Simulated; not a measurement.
The system is GaAs.

```
Ga As
1.0
     5.45633    0.00000    0.00000
     0.00000    2.45426    2.07716
     0.00000   -2.45426    2.07716
Ga As
1 1
Cartesian
  0.0000 0.0000 0.5733
  0.0000 0.0000 2.8843
```

The cell was built by a generator and needn't be a form met in nature.

```yaml
Program: an electronic-structure code
Task: relaxation of cell and atoms
Functional: PBE
Dispersion: D4
Potentials_or_basis: built-in PAW
Cutoff: "420 eV (not typed: the program's choice for these potentials)"
k_mesh: 5 × 8 × 8
Occupations: fermi-dirac, width 0.05 eV
Spin: no spin polarisation
```

At the start: volume 27.82 Å³/atom.

Problem. Where does the relaxation end?

Solution. It ends after 25 steps and the volume is 19.02 Å³/atom (-31.6 %); space group P4/mmm (No. 123, to 0.05 Å).

Step by step:
```csv
step,energy change (eV),largest force (eV/Å),volume (Å³)
1,0.0000,12.3614,55.63
2,-2.2857,2.0297,59.43
3,-2.9221,0.8352,61.51
4,-3.2377,0.2813,62.42
5,-3.3980,0.0623,61.74
6,-3.4530,0.0054,58.83
7,-3.5085,0.0250,55.43
8,-3.5674,0.0504,52.00
9,-3.6501,0.0775,48.60
10,-3.7652,0.1021,45.21
11,-3.9049,0.1198,41.99
12,-4.0280,0.1102,38.88
13,-4.0954,0.0506,35.96
14,-4.1394,0.0311,35.98
15,-4.1885,0.0072,36.89
16,-4.2125,0.0036,36.85
17,-4.2139,0.0018,36.86
18,-4.2139,0.0004,36.86
19,-4.2884,0.0004,36.86
20,-4.3079,0.0014,37.42
21,-4.3124,0.0000,38.17
22,-4.3131,0.0001,38.07
23,-4.3135,0.0002,38.05
24,-4.3135,0.0000,38.04
25,-4.3138,0.0000,38.04
```

Final structure:
```
Ga As
1.0
     2.55038    0.00000    0.00000
     0.00000    2.73050    2.73100
     0.00000   -2.73050    2.73100
Ga As
1 1
Direct
  0.00000 0.16615 0.16615
  0.00000 0.66615 0.66615
```

Caveat: the volume moved by over 15 %; the plane-wave basis is chosen anew once the cell has moved, so the energies of steps on either side of that aren't comparable.

A run of the PBE+D4 cell relaxation behind this (2 atoms in its input) took 2.4 min (wall time) on 2 threads of Intel Xeon at 2.7 GHz, with a peak memory of 0.45 GiB. Command: `dft run input.yaml --threads 2 --pin off --max-ram 5632MiB --backend cpu --events-out ev --progress --plain --runs-dir out`. The host was shared with other jobs. The program was a development build.
